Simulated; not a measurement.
Level of theory: DFT PBE, scalar-relativistic, plane waves, PAW. Settings: cutoff 420 eV, Γ-centred meshes spaced at most about 0.3 Å⁻¹, and about 0.25 Å⁻¹ or finer for metals (2π included), Gaussian smearing. No spin polarisation.

All energies are static (0 K, no zero-point motion).

**Question.** Which of these relaxed structures of BaHf2O4 is the lowest in energy?
A.

```
CELL_PARAMETERS angstrom
5.48837 0.00000 0.00000
0.00000 3.29271 0.00000
-1.78869 0.00000 6.31915
ATOMIC_POSITIONS crystal
Ba 0.00000 0.50000 0.50000
Hf 0.00000 0.00000 0.00000
Hf 0.50000 0.50000 0.00000
O 0.77888 0.50000 0.82561
O 0.28051 0.00000 0.81449
O 0.71949 0.00000 0.18551
O 0.22112 0.50000 0.17439
```

B.

```
CELL_PARAMETERS angstrom
3.98381 0.00000 0.00000
0.00000 3.98381 0.00000
0.00000 0.00000 8.09258
ATOMIC_POSITIONS crystal
Ba 0.00000 0.00000 0.00000
Hf 0.50000 0.50000 0.29798
Hf 0.50000 0.50000 0.70202
O 0.00000 0.50000 0.23306
O 0.50000 0.00000 0.23306
O 0.00000 0.50000 0.76694
O 0.50000 0.00000 0.76694
```

C.

```
CELL_PARAMETERS angstrom
0.00000 4.82069 4.82069
4.82069 0.00000 4.82069
4.82069 4.82069 0.00000
ATOMIC_POSITIONS crystal
Ba 0.50000 0.50000 0.50000
Ba 0.75000 0.75000 0.75000
Hf 0.12500 0.62500 0.12500
Hf 0.12500 0.12500 0.62500
Hf 0.12500 0.12500 0.12500
Hf 0.62500 0.12500 0.12500
O 0.30437 0.89854 0.89854
O 0.89854 0.30437 0.89854
O 0.89854 0.89854 0.30437
O 0.94563 0.35146 0.35146
O 0.89854 0.89854 0.89854
O 0.35146 0.35146 0.94563
O 0.35146 0.94563 0.35146
O 0.35146 0.35146 0.35146
```

**Answer.** B. The next of these, A, lies 78 meV/atom higher. Forms: B P4/mmm; A P2/m; C spinel type, Fd-3m. Counting O atoms around Ba and Hf (those within 1.25 times the shortest such distance or 1.15 times the sum of covalent radii, 1.27 where that leaves under three): B has Ba 8, Hf 4; A has Ba 6, Hf 6; C has Ba 4, Hf 6. All come from invented guesses. The lowest form computed isn't among them: it has space group Cmmm (No. 65), 16.1 Å³/atom and lies 45 meV/atom below the best shown.

The k mesh leaves some 4 meV/atom of noise in the energy of each metallic cell. These runs have no spin–orbit coupling, which can matter for Hf. Cells relaxed within their symmetry can be saddle points. Some types were kept out of the candidates beforehand, so the set may lack a known form.
